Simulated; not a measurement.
SrHfN2 as one 4-atom ordering (P3m1) on the wurtzite lattice, relaxed with r2SCAN, was run under altered settings. All numbers are computed, without spin polarisation but where a row says otherwise.

```yaml
crystal:
  lattice:
    - [3.68264, 0.00000, 0.00000]
    - [-1.84132, 3.18926, 0.00000]
    - [0.00000, 0.00000, 6.21177]
  atoms:
    - { symbol: Sr, position: [0.33333, 0.66667, 0.98783] }
    - { symbol: Hf, position: [0.66667, 0.33333, 0.51303] }
    - { symbol: N, position: [0.33333, 0.66667, 0.42932] }
    - { symbol: N, position: [0.66667, 0.33333, 0.81982] }
```

The base run's other keys:
```yaml
kpoints:
  mp_grid: { grid: [6, 6, 2] }
hamiltonian:
  xc: hse06
scf:
  occupations: { method: fixed }
  n_extra_bands: 5
```

It takes 22 iterations with 1425 plane waves at 420 eV and 14 k points, and leaves a mean stress of -0.10 GPa. The gap over this mesh is 2.457 eV.

Outcomes, with energy and stress as changes against the base:
```tsv
setting	outcome	ΔF (meV/atom)	Δ mean stress (GPa)	gap on the mesh (eV)	iterations
PBE hybrid, exx coeff 0.35, omega 0.3 1/Å	converged	–	-0.6	2.568	28
PBE hybrid, exx coeff 0.4, omega 0.3 1/Å	converged	–	-0.9	2.724	26
scf.occupations: gaussian 1.5	converged	-13.6	+0.4	2.460	31
scf.max_iter: 2	not converged	–	–	–	2
```
A dash marks a value that wasn't obtained or can't be compared. Stress is positive in compression. The base's mesh is coarse for a hybrid, so its own values aren't converged.

- PBE hybrid, exx coeff 0.35, omega 0.3 1/Å. That is 35 % exact exchange, screened with ω = 0.3 1/Å, against HSE06's 25 % screened at 0.208 1/Å. The mean stress moves by -0.6 GPa and the gap on the mesh by +0.111 eV (to 2.568). Totals of different functionals aren't comparable.
- PBE hybrid, exx coeff 0.4, omega 0.3 1/Å. That is 40 % exact exchange, screened with ω = 0.3 1/Å, against HSE06's 25 % screened at 0.208 1/Å. The mean stress moves by -0.9 GPa and the gap on the mesh by +0.267 eV (to 2.724). Totals of different functionals aren't comparable.
- scf.occupations: gaussian 1.5. The free energy moves by -13.6 meV an atom, the mean stress by +0.4 GPa and the gap on the mesh by +0.003 eV (to 2.460). The term −TS is -80 meV an atom. A width of 1.5 eV moves electrons across a gap of 2.46 eV: this is no longer the ground state.
- scf.max_iter: 2. The calculation stopped without meeting its thresholds. It stopped after 2 iterations; the base needs 22. Nothing that it printed is a property of the solid. Error: did not converge after 2 iterations: dr2 = 3.01e-3 (threshold 1.00e-7), under the density mixer `msr1`, which `scf.mixing.algorithm: auto` chose by the deck's other keys (type `scf.mixing.algorithm: msr1` to keep it); this SCF is the semilocal warm-up of a hybrid solve, ahead of its exchange loop […]

Spin-orbit coupling is left out, which matters wherever the heavy atoms make up the band edges.

The program warns that its thresholds are loose for a hybrid's stress.

The meshes of the hybrids are coarse, so their gaps aren't converged to the digits shown.

Timing: 5 timed runs behind this (inputs of 4 atoms; 1 unconverged or failed) lasted 2.2 to 23 s of wall time each (median 21 s), on 4 threads (processor not recorded). Of these: HSE06 single point, 20 s. Launch command: `dft run input.yaml --threads 4 --pin off --max-ram 3686MiB --backend cpu --events-out ev --progress --plain --runs-dir out`. The program was a development build.
